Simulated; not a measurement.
Structure: an ordered 8-atom cell of La₃ScN₄ on the wurtzite lattice (P3m1), at its r2SCAN minimum. It is trigonal, P3m1 (No. 156); conventional cell a = 4.002 Å, c = 11.579 Å, 20.08 Å³ an atom. Sc is surrounded by 4 N at 2.00–2.33 Å; La is surrounded by 4 N at 2.39–2.51 Å; La is surrounded by 4 N at 2.38–2.54 Å; La is surrounded by 4 N at 2.39–2.49 Å; N is surrounded by 1 Sc at 2.00 Å and 3 La at 2.38 Å; N is surrounded by 4 La at 2.39–2.51 Å; N is surrounded by 4 La at 2.39–2.54 Å; N is surrounded by 3 Sc at 2.33 Å and 1 La at 2.49 Å.

The questions ask for values computed with a plane-wave code on this geometry. The calculation is non-magnetic, and the structure need not be a phase that has been made.

Given (12×12×2 mesh): PBE gives an indirect gap of 1.35 eV, from H to Γ; the least direct gap is 1.84 eV at H.

Question: What does PBE+SOC give for the gap (12×12×2 mesh)?

Answer: PBE+SOC gives an indirect gap of 1.34 eV, from H to Γ; the least direct gap is 1.81 eV at H. The gap differs by -0.01 eV from PBE's.

Question: How does the gap change from PBE to PBE0 (6×6×2)?

Answer: PBE0 gives an indirect gap of 3.08 eV, from H to Γ; the least direct gap is 3.61 eV at H. The gap differs by +1.73 eV from PBE's.

Question: Order these levels by the gap that they give, smallest first.
A. PBE0
B. r2SCAN
C. PBE
D. HSE06

Answer: C (1.35 eV), B (1.69 eV), D (2.39 eV), A (3.08 eV).

Only the levels marked +SOC include spin-orbit coupling.

The meshes of the hybrids are coarse, so their gaps aren't converged to the digits shown.

Timing: 7 timed runs behind this (inputs of 8 atoms) took 6.3 to 96 s of wall time each (median 34 s), on 4 threads of Arm Neoverse V2 or Intel Xeon 6975P-C (Granite Rapids). Of these: PBE band structure, 6.3 s; r2SCAN single point, 7.1 s; r2SCAN relaxation, 20 s; PBE relaxation, 34 s; PBE0 single point, 95 s; HSE06 single point, 96 s. This isn't a like-for-like benchmark. The hosts were shared, and the program was a development build.
